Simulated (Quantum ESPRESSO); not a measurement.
An input for Quantum ESPRESSO 7.5 (IrSe2):

Contents of pw.in:

```
&CONTROL
  calculation = 'scf'
  prefix = 'pwscf'
  outdir = './tmp'
  pseudo_dir = './pseudo'
  tprnfor = .true.
  tstress = .true.
  disk_io = 'nowf'
/
&SYSTEM
  ibrav = 0
  A = 4.13584787
  nat = 3
  ntyp = 2
  ecutwfc = 86
  nbnd = 34
  input_dft = 'rpbe'
  occupations = 'smearing'
  smearing = 'fd'
  degauss = 0.00734986
  vdw_corr = 'grimme-d3'
  dftd3_version = 5
/
&ELECTRONS
  conv_thr = 6d-10
  electron_maxstep = 120
  mixing_beta = 0.5
/
ATOMIC_SPECIES
Ir   192.2170 Ir.upf
Se    78.9710 Se.upf
CELL_PARAMETERS alat
   1.0000000000    0.0000000000    0.0000000000
  -0.4999999988    0.8660254034    0.0000000000
   0.0000000000    0.0000000000    1.0924493797
ATOMIC_POSITIONS alat
Ir     0.0000000000    0.0000000000    0.0000000000
Se    -0.0000000042    0.5773502718    0.0000000000
Se     0.5000000054    0.2886751316    0.0000000000
K_POINTS automatic
8 8 6 0 0 0
```

Potentials or basis: unnamed-code NC SR PBE.

Launch:

```console
$ OMP_NUM_THREADS=1 pw.x -in pw.in > pw.out
```

Q: What does the program do with it?

A: The run stopped without a result. It printed:

pw.out:

```text
This program is part of the open-source Quantum ESPRESSO suite
     for quantum simulation of materials; please cite
         "P. Giannozzi et al., J. Phys.:Condens. Matter 21 395502 (2009);
         "P. Giannozzi et al., J. Phys.:Condens. Matter 29 465901 (2017);
         "P. Giannozzi et al., J. Chem. Phys. 152 154105 (2020);
     in publications or presentations arising from this work. More details at

     IMPORTANT: XC functional enforced from input :
     Exchange-correlation= RPBE
                           (   1   4  44   4   0   0   0)
     Any further DFT definition will be discarded
     Please, verify this is what you really want

 program stopped due to: functional name unknown
STOP must stop!
```

Timing: the Quantum ESPRESSO run behind this (3 atoms in its input) lasted 0.04 s of wall time on one thread of Intel Xeon 6975P-C (Granite Rapids). The host was shared with other jobs, which can slow a run.
